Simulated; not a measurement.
Two states of VClO

```
V Cl O
1.0
     3.74086    0.01092   -0.02532
     0.00953    3.26272   -0.01058
    -0.05299   -0.02536    7.83632
V Cl O
2 2 2
Direct
  0.01517 0.50250 0.13459
  0.48326 0.01103 0.90290
  0.01756 0.00726 0.34880
  0.44678 0.47916 0.67653
  0.01650 0.98206 0.95640
  0.52696 0.49391 0.04242
```

Method: PBE, with U_eff = 4.78 eV on V d (atomic projectors); PAW, plane waves to 420 eV, 5×6×3 (shifted by 0.5, 0.5, 0 steps) mesh, fermi-dirac occupations (width 0.1 eV), atoms fixed.

State A: V1 up, V2 up (collinear spin). State B: V1 up, V2 down (collinear spin).

**Question.** Compare the two self-consistent states.

**Answer.** State A is lower by 5.1 meV an atom at zero smearing.

| state | free energy (meV/atom) | largest moment in a small sphere (μB) | net moment (μB/cell) | gap on mesh (eV) | pressure (GPa) | largest force (eV/Å) |
| --- | --- | --- | --- | --- | --- | --- |
| A | 0.0 | 1.60 | 4.00 | 0.80 | 12.9 | 4.00 |
| B | 5.1 | 1.53 | 0.00 | 0.78 | 12.9 | 4.04 |

Origin: a strained cell with displaced atoms, so it need not be a known compound. Caveats: an odd or shifted mesh can miss the band edges, so this level's true gap may be smaller; atoms or cell far from equilibrium.

Of two timed runs behind this (inputs of 6 atoms), the shorter took 65 s of wall time and the longer 66 s, on one thread (processor not recorded). The program was a development build.
